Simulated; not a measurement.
An input:

```yaml
crystal:
  lattice:
    - [0.0, 3.1652766406, 3.1652766406]
    - [3.1652766406, 0.0, 3.1652766406]
    - [3.1652766406, 3.1652766406, 0.0]
  atoms:
    - { symbol: Ag, position: [0.125, 0.125, 0.125] }
    - { symbol: Ag, position: [0.875, 0.875, 0.875] }
hamiltonian:
  xc: revpbe
  pseudopotentials:
    kind: paw
    paw:
      Ag: "pseudopotentials/Ag.paw"
basis:
  ecutwfc: 420
  fft_grid_basis: typed
kpoints:
  mp_grid: { grid: [14, 14, 14], shift: [0, 0, 0] }
magnetization:
  spin_polarized: false
scf:
  occupations: { method: fermi_dirac, width: 0.1 }
```

and its output:

```
Engine: dft, aarch64-unknown-linux-gnu
Pseudopotentials: kind: paw
Pseudopotential: Ag, paw, valence charge 19, recommended cutoff 420 eV (normal) 
Functional definition: revPBE
  parameter kappa = 1.245
  parameter beta = 0.06672455060314922
  exchange = pbe_x(kappa = kappa, mu = beta*pi^2/3)
  correlation = pbe_c(beta = beta)
Crystal: 2 atoms, lattice volume = 63.426 Å³
Basis set: ecut = 420 eV, 1243 PW (Γ)
Bands: 23, of which v1, the nominal top of the filled ones, is band 19 counted from 1 (18 counted from 0)
Symmetry: 48 space group operations
Space group: Fd-3m (ITA 227), of the structure as read, at distance tolerance 4.0e-5 Å
k-points: 104 of 2744
Non-local potential: Ag, projectors of the file, l = 0: 3, l = 1: 2, l = 2: 2, l = 3: 1
PAW form: soft (Blöchl's): semilocal exchange-correlation on the pseudo side does not see the compensation charge
PAW frozen core: Ag, regenerated for the run's functional, and the local potential with it (the file was generated under x = pbe(κ = 0.804, μ = 0.2195149727645171), c = pbe(β = 0.06672455060314922))
PAW one-centre angular grid: Ag, 590 points (default); XC on 64 Gauss nodes
Initial density: superposition of atomic densities (neutral atoms: chi_scale 0, normalization atom), corrected by the library's trained network
Initial wavefunctions: pseudopotential atomic-orbital guess
Functional: x = revpbe(κ = 1.245, μ = 0.2195149727645171), c = pbe(β = 0.06672455060314922)
SCF iter   1: F=—  HF=-15191.104509 eV  |F-HF|=—  |Δ(HF+E_count)|=         —  Δρ=4.63e-3  dr2=1.56e-2  ethr=1.77e-3  ⟨swp⟩=5.5  Hψ=9005  notcnv=0
SCF iter   2: F=—  HF=-15191.101943 eV  |F-HF|=—  |Δ(HF+E_count)|=   2.57e-3  Δρ=1.34e-3  dr2=1.52e-3  ethr=4.11e-5  ⟨swp⟩=2.5  Hψ=4450  notcnv=0
SCF iter   3: F=—  HF=-15191.101642 eV  |F-HF|=—  |Δ(HF+E_count)|=   3.01e-4  Δρ=5.27e-4  dr2=9.97e-5  ethr=4.00e-6  ⟨swp⟩=2.0  Hψ=3491  notcnv=0
SCF iter   4: F=—  HF=-15191.101670 eV  |F-HF|=—  |Δ(HF+E_count)|=   2.85e-5  Δρ=9.54e-5  dr2=3.47e-6  ethr=2.62e-7  ⟨swp⟩=2.2  Hψ=4019  notcnv=0
iter 5 did not close the SCF: its close was put off for the readings that it lacked (scf_convergence_deferred on its scf_iter line)
SCF iter   5: F=-15191.101674 eV  HF=-15191.101674 eV  |F-HF|=1.01e-7  |Δ(HF+E_count)|=   3.50e-6  Δρ=8.24e-6  dr2=3.93e-8  ethr=9.12e-9  ⟨swp⟩=2.0  Hψ=4375  notcnv=0
SCF iter   6: F=-15191.101674 eV  HF=-15191.101674 eV  |F-HF|=1.16e-9  |Δ(HF+E_count)|=   1.31e-7  Δρ=1.77e-6  dr2=2.50e-9  ethr=1.03e-10  ⟨swp⟩=1.0  Hψ=6505  notcnv=0
SCF 1 converged in 6 iterations: F = -15191.101674 eV  dr2 = 2.50e-9
SCF converged after 6 iterations
Free energy (F): -15191.101674 eV
Harris-Foulkes:  -15191.101674 eV  (|F-HF|=1.16e-9)
Internal energy: -15191.082369 eV  (E = F + TS)
E sigma→0 (E₀):  -15191.092021 eV
Entropy (-TS):   -0.019305 eV (-9.652 meV/atom)
Fermi energy:    7.222757 eV
--- Per-component energies (eV) ---
  E_band       = -824.866348
  E_kinetic    = 1055.270875
  E_local      = -6848.311548  (includes V_loc(G=0)·N_el)
  E_nonlocal   = 160.699176
  E_hartree    = 3050.503466
  E_xc         = -367.500877
  E_vxc        = -465.644352  (∫ρ·V_xc dr)
  E_paw        = -7818.268562  (= ΣΔE_a)
  E_vpaw       = -827.882596  (= ΣTr[D̂ρ^β])
  E_aug_tail   = 0.000638  (compensation charges beyond the density's cutoff)
  E_ewald      = -4423.316619
  E_core_change = -0.158919  (= ΣΔE_core)
  E_smearing   = -0.019305  (= −TS)
  E_closure    = -0.000000  (closes the sum)
  Σ components = -15191.101674   (vs F -15191.101674, Δ=0.00e0)
```

The run behind this (2 atoms in its input) took 5.1 s on 2 threads of Arm Neoverse N1. The host was shared with other jobs. The program was a development build.
